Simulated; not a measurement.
Predict the output of the script below (the Python package of the program (0.2.0)).

The script, `ga3se_prototypes.py`:
```python
"""Ga3Se on common prototypes, each relaxed."""

from dataclasses import dataclass
import warnings

import dft as az
import numpy as np
import spglib


@dataclass(frozen=True)
class RunConfig:
    functional: str = "PBE"
    tolerance: float = 1e-09
    ecut: int = 520
    kspacing: float = 0.14
    smearing: str = "fermi_dirac"
    sigma: float = 0.05


cfg = RunConfig()


def fe3al(a_site, b_site, a):
    return (
        az.Lattice.fcc(a)
        .space_group(225)
        .atom(a_site, [0, 0, 0])
        .atom(b_site, [0.5, 0.5, 0.5])
        .atom(b_site, [0.25, 0.25, 0.25])
        .primitive()
    )


def cu3au(A, B, a):
    return (
        az.Lattice.cubic(a)
        .space_group(221)
        .atom(A, [0, 0, 0])
        .atom(B, [0, 0.5, 0.5])
    )


def reo3(first, second, a):
    return (
        az.Lattice.cubic(a)
        .space_group(221)
        .atom(first, [0, 0, 0])
        .atom(second, [0.5, 0, 0])
    )


def compute(name, crystal, relax=True):
    calc = (
        crystal.calculation()
        .functional(cfg.functional)
        .scf(tolerance=cfg.tolerance)
        .basis(cfg.ecut)
        .kpoints(spacing=cfg.kspacing)
        .occupations(cfg.smearing, width=cfg.sigma)
        .stress()
        .band_table()
    )
    if relax:
        calc = calc.relax(force_tolerance=0.01, cell=True)
    return calc.run(threads=1)

def bulk_modulus(name, outcome, step=0.02):
    # B = -V dP/dV from the pressures of two uniformly scaled cells, atoms held at their fractions
    pressure = []
    for factor in (1 - step, 1.0, 1 + step):
        cell = az.Crystal(lattice=az.Lattice.of(outcome.lattice.cell_ang * factor ** (1 / 3)))
        for site in outcome.report["lattice"]["sites"]:
            cell = cell.atom(site["symbol"], site["position_frac"])
        pressure.append(np.trace(compute(name, cell, relax=False).report["stress_gpa"]) / 3)
    slope, bend = (pressure[0] - pressure[2]) / (2 * step), abs(pressure[0] + pressure[2] - 2 * pressure[1])
    # a jump of mesh or basis between the cells shows as a kink: no modulus then
    return float(slope) if bend < 12 * step**2 * abs(slope) + 0.15 and abs(pressure[1]) < 1.5 else float("nan")

def relaxed_twice(name, crystal):
    # the second pass draws mesh and plane waves anew for the relaxed cell
    first = compute(name, crystal)
    again = az.Crystal(lattice=az.Lattice.of(first.lattice.cell_ang))
    for site in first.report["lattice"]["sites"]:
        again = again.atom(site["symbol"], site["position_frac"])
    return compute(name, again)


def pressure_gpa(outcome):
    return float(np.trace(outcome.report["stress_gpa"]) / 3)


def space_group(outcome):
    sites = outcome.report["lattice"]["sites"]
    kinds = sorted({site["symbol"] for site in sites})
    cell = (outcome.lattice.cell_ang, [site["position_frac"] for site in sites], [kinds.index(site["symbol"]) for site in sites])
    return spglib.get_spacegroup(cell, symprec=0.01)


def volume_per_atom(outcome):
    return abs(np.linalg.det(outcome.lattice.cell_ang)) / len(outcome.lattice.sites)

# a is a first guess in angstrom
warnings.simplefilter("ignore")

phases = {}
phases["Fe3Al"] = fe3al("Se", "Ga", 7.04)
phases["Cu3Au"] = cu3au("Se", "Ga", 4.43)
phases["ReO3"] = reo3("Se", "Ga", 4.84)

done = {}
for name, crystal in phases.items():
    try:
        done[name] = relaxed_twice(name, crystal)
    except az.NonConvergedError as error:
        print(name, "did not converge:", str(error)[:120])

energy = {name: o.report["energy_sigma0_ev"] / len(o.lattice.sites) for name, o in done.items()}
lowest = min(energy.values())
rows = [(name, len(o.lattice.sites), 1000 * (energy[name] - lowest), pressure_gpa(o), space_group(o), volume_per_atom(o), bulk_modulus(name, o)) for name, o in done.items()]
rows.sort(key=lambda row: row[2])
print("     phase       atoms  dE (meV/atom)     P (GPa)  space group  V (A^3/atom)     B (GPa)")
for row in rows:
    print(f"{str(row[0]):>10}  {row[1]:10d}  {row[2]:13.1f}  {row[3]:10.2f}  {str(row[4]):>11}  {row[5]:12.3f}  {row[6]:10.0f}")
print("order:", " < ".join(row[0] for row in rows))
```

Running `python ga3se_prototypes.py` prints:
```text
     phase       atoms  dE (meV/atom)     P (GPa)  space group  V (A^3/atom)     B (GPa)
     Cu3Au           4            0.0       -0.04  Pm-3m (221)        21.451          40
     Fe3Al           4          110.7        0.02  Fm-3m (225)        21.010          37
      ReO3           4          636.8       -0.01  Pm-3m (221)        44.888         nan
order: Cu3Au < Fe3Al < ReO3
```

Caveats:
- The program warned that this SCF threshold is loose for forces or stresses.
- Pressure is positive in compression.
- The cells are built on prototypes, so most aren't the phase found in nature. Rows bear the name of their start, and a relaxation keeps or raises the symmetry. Differences under 10 to 15 meV an atom lie within the error of mesh and functional.
- The script silences warnings, which a real study should read.
- The whole script took 2.4 min on 1 thread of AMD EPYC 9R45 96-Core Processor (Zen 5), on a shared host, peak memory 0.81 GiB.
